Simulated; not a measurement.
## Pressure against volume in SrTaO₂

The structure comes from a proposed guess, relaxed at this level; another structure or a mixture of phases may lie lower.

Computed with an electronic-structure code, DFT PBE, scalar-relativistic, plane waves, PAW. Cutoff 420 eV, Γ-centred 8×8×2 mesh (16-atom cell), Gaussian smearing of 0.10 eV, no spin polarisation.

Space group P4/nmm:1 (No. 129). a = 3.965 Å, b = 3.965 Å, c = 15.871 Å, α = 90.00°, β = 90.00°, γ = 90.00°
```csv
atom,site,symmetry,x,y,z
Sr,2c,4mm,0.5000,0.0000,0.5827
Sr,2c,4mm,0.5000,0.0000,0.8305
Ta,2c,4mm,0.0000,0.5000,0.7041
Ta,2c,4mm,0.0000,0.5000,0.9684
O,4f,2mm.,0.5000,0.5000,0.6996
O,2c,4mm,0.0000,0.5000,0.8301
O,2c,4mm,0.0000,0.5000,0.5719
```

The cell was set to several volumes, with shape and atoms relaxed at each where symmetry leaves them free. Pressure is positive in compression, and energies count from the lowest row. No row has a gap on its mesh.

| row | V (Å³/atom) | P (GPa) | ΔE (meV/atom) |
| --- | --- | --- | --- |
| 1 | 13.727 | 23.52 | 122.4 |
| 2 | 14.194 | ? | ? |
| 3 | 14.662 | 9.83 | 27.1 |
| 4 | 15.130 | 4.50 | 6.3 |
| 5 | 15.598 | 0.01 | 0.0 |
| 6 | 16.066 | -3.75 | 5.6 |
| 7 | 16.534 | -6.81 | 21.1 |
| 8 | 17.158 | -9.62 | 53.6 |

Task: Find B = −V·ΔP/ΔV from rows 4 and 6 and from rows 1 and 3, and from the two its slope B′ and its value B0 at zero pressure.

Result: Rows 4 and 6 give −(15.130 + 16.066)/2 × (-3.75 − (4.50))/(16.066 − 15.130) = 137.5 GPa at a mean pressure of 0.38 GPa. Rows 1 and 3 give −(13.727 + 14.662)/2 × (9.83 − (23.52))/(14.662 − 13.727) = 207.8 GPa at a mean pressure of 16.68 GPa. So B′ = (207.8 − 137.5)/(16.68 − (0.38)) = 4.31 and B0 = 137.5 − 4.31 × (0.38) = 135.9 GPa. A third-order Birch–Murnaghan fit to all the energies gives B0 = 134.1 GPa and B′ = 5.1.

Task: Estimate the pressure and energy of row 2.

Result: From row 5, V0 = 15.598 × (1 + (0.01)/135.9) = 15.599 Å³/atom. Murnaghan's form P = (B0/B′)·[(V0/V)^B′ − 1] gives (135.9/4.31) × [(15.599/14.194)^4.31 − 1] = 15.83 GPa; the computed pressure is 16.12 GPa, so the estimate is off by -0.29 GPa. The work of compression from row 3, with the mean of the two pressures, gives ΔE = 27.1 + (15.83 + 9.83)/2 × (14.662 − 14.194)/160.2 × 1000 = 64.6 meV/atom (1 eV/Å³ = 160.2 GPa); the computed value is 64.8 meV/atom.

Spin–orbit coupling, which can matter for Ta, is left out. All volumes keep the k mesh of the relaxed cell. A later test with randomly moved atoms came back to the same energy, though modes that don't fit the test's cell weren't probed.

Wall-clock times with 16 atoms in the input, where recorded: PBE cell relaxation (2 runs), 32 s to 2.4 min each; PBE fixed-volume relaxation (7 runs), 1.8 to 3.2 min each. They ran on one thread of AMD EPYC 9R45 (Zen 5). Launch command: `dft run input.yaml --threads 1 --pin off --max-ram 2560MiB --backend cpu --events-out ev --progress --plain --runs-dir out`. This isn't a like-for-like benchmark. The hosts were shared, and the program was a development build.
